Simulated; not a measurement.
Method: DFT PBE, scalar-relativistic, plane waves, PAW. Settings: cutoff 420 eV, Γ-centred meshes spaced at most about 0.3 Å⁻¹ (2π included), Gaussian smearing. No spin polarisation.

All energies are static (0 K, no zero-point motion).

Two forms of BeCd₂Te₃ were relaxed alike.

A.

Space group I-4m2 (No. 119). a = 4.394 Å, b = 4.394 Å, c = 19.429 Å, α = 90.00°, β = 90.00°, γ = 90.00°
```
atom  site  symmetry       x       y       z
  Be    2a      -4m2  0.0000  0.0000  0.0000
  Cd    4e      2mm.  0.5000  0.5000  0.1585
  Te    2c      -4m2  0.0000  0.5000  0.2500
  Te    4f      2mm.  0.5000  0.0000  0.4342
```

B.

Space group Cmc2_1 (No. 36). a = 13.309 Å, b = 7.697 Å, c = 7.249 Å, α = 90.00°, β = 90.00°, γ = 90.00°
| atom | site | symmetry | x | y | z |
| --- | --- | --- | --- | --- | --- |
| Be | 4a | m.. | 0.5000 | 0.6532 | 0.5037 |
| Cd | 8b | 1 | 0.6604 | 0.1703 | 0.4996 |
| Te | 8b | 1 | 0.3504 | 0.8131 | 0.6067 |
| Te | 4a | m.. | 0.5000 | 0.3678 | 0.6586 |

**Question.** Which would you expect to be lower, and how large is the difference?

**Answer.** B is lower, by 39 meV/atom. A has Be and Cd ordered on zinc blende sites, space group I-4m2 (No. 119), 31.3 Å³/atom and a gap of 1.10 eV on its mesh; B has Be and Cd ordered on wurtzite sites, space group Cmc2_1 (No. 36), 30.9 Å³/atom and a gap of 1.31 eV. In A, Be is surrounded by 4 Te at 2.54 Å; Cd is surrounded by 4 Te at 2.83–2.84 Å; Te on a site of symmetry -4m2 has 4 Cd at 2.83 Å; 1 more site not described. In B, Be is surrounded by 4 Te at 2.46–2.51 Å; around Cd lie 4 Te at 2.86–2.87 Å; Te on a site of symmetry 1 is surrounded by 1 Be at 2.46 Å and 3 Cd at 2.86–2.87 Å; 1 more site not described. Both come from invented guesses.

Spin–orbit coupling, which can matter for Te, is left out. Kohn–Sham gaps at this level usually fall short of measured ones. The missing spin–orbit coupling can work the other way here. Cells relaxed within their symmetry can be saddle points.
